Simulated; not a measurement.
**ReO3-type FeF₃: what the numbers say**

Computed with an electronic-structure code (plane waves, PAW, 420 eV cutoff): PBE+U (U_eff = 4 eV on Fe 3d), scalar-relativistic, collinear spin, 6×6×3 k-mesh, Gaussian smearing of 0.05 eV; PAW files: the program's generated set soft_2.

The start was a prototype's sites filled with these elements. The Crystallography Open Database lists the compound in space groups R-3c, Fd-3m, so this is a trial structure. The ideal cubic cell shuts out tilts of the octahedra, which such structures often take.

The relaxed structure (symmetry read at 0.01 Å). It takes space group Pm-3m (No. 221, cubic). The conventional cell has a = 3.905 Å, b = 3.905 Å, c = 3.905 Å, α = 90.00°, β = 90.00°, γ = 90.00°. Fe (site symmetry m-3m) has 6 F at 1.95 Å as nearest neighbours. F (site symmetry 4/mmm) is surrounded by 2 Fe at 1.95 Å. (Neighbours are counted to 15 % beyond the shortest distance.)

Results at this level of theory:

| Quantity | Value |
| --- | --- |
| Volume | 14.89 Å³/atom |
| Band gap | 3.68 eV (band path included; the mesh alone gives 3.76 eV) |
| Smallest direct gap | 3.68 eV (over both spins) |
| Magnetic state | antiferromagnetic |
| Site spin moments | Fe 4.01, -4.01 μB |
| Spin moment of the cell | 0.00 μB |
| Bader charges | Fe 2.11; F -0.70 e |
| Bulk modulus (Birch–Murnaghan) | 100 GPa |
| Pressure derivative B0′ | 4.3 |
| Shear modulus (Hill) | 47 GPa |
| Young's modulus | 121 GPa |
| Poisson's ratio | 0.30 |
| Elastically stable | yes |

What kind of gap is it?

It is direct, 3.68 eV. Within 0.6 eV of the edges the projected states are 93 % F 2p at the top of the valence band and 89 % Fe 3d at the bottom of the conduction band. Crossing the gap moves an electron from the anion to the metal: a charge-transfer gap.

How ionic is it?

Bader charges against formal ones: Fe +2.11 (+3), F −0.70 (−1). The cations give up 70 % of the formal charge; Bader charges stay under formal ones because the anions' density reaches into the cations' basins.

How stiff is it, in energy terms?

B0·V0 = 99.7 GPa × 14.89 Å³ = 9.26 eV/atom sets the scale: near the minimum ΔE ≈ ½ B0 V0 x², with x = V/V0 − 1, and a pressure of 1.0 GPa squeezes the volume by about 1 %. At the ends of the curve: x = −5.5 % predicts 14.1 meV/atom and the run gives 15.6; x = +10.0 % predicts 46.2 meV/atom and the run gives 39.1. The curve is steeper than the parabola on the compressed side and flatter on the expanded side: the bulk modulus rises with pressure.

Which Debye temperature follows from the elastic moduli?

K = 100 GPa and G = 47 GPa (Hill). With a density of 3.146 g/cm³ (mean mass 28.2 u, 14.89 Å³/atom), K = 99.8 and G = 46.5 GPa from the unrounded constants, v_l = √((K + 4G/3)/ρ) = 7170 m/s and v_t = √(G/ρ) = 3840 m/s. The mean [(1/v_l³ + 2/v_t³)/3]^(−1/3) is 4290 m/s, and θ_D = (ħ/k_B)(6π²/V)^(1/3) v_m ≈ 520 K, with V the volume an atom.

With a Hubbard U or exact exchange the result depends on the state in which the open shell ends, and a lower one can't be excluded. Site moments are of spin, integrated over atomic spheres.

Cost: 9 of the runs behind this (inputs of 8 atoms) needed 5.4 to 65 s of wall time each (median 6 s), on 2 threads of Arm Neoverse V2. Among them: PBE+U relaxation (7 runs), 5.4 to 6.7 s each; PBE+U elastic-constant run, 32 s. Launch command: `dft run input.yaml --threads 2 --pin off --max-ram 2662MiB --backend cpu --events-out ev --progress --plain --runs-dir out`. Each time covers all that its run computed. The hosts were shared, and the program was a development build.
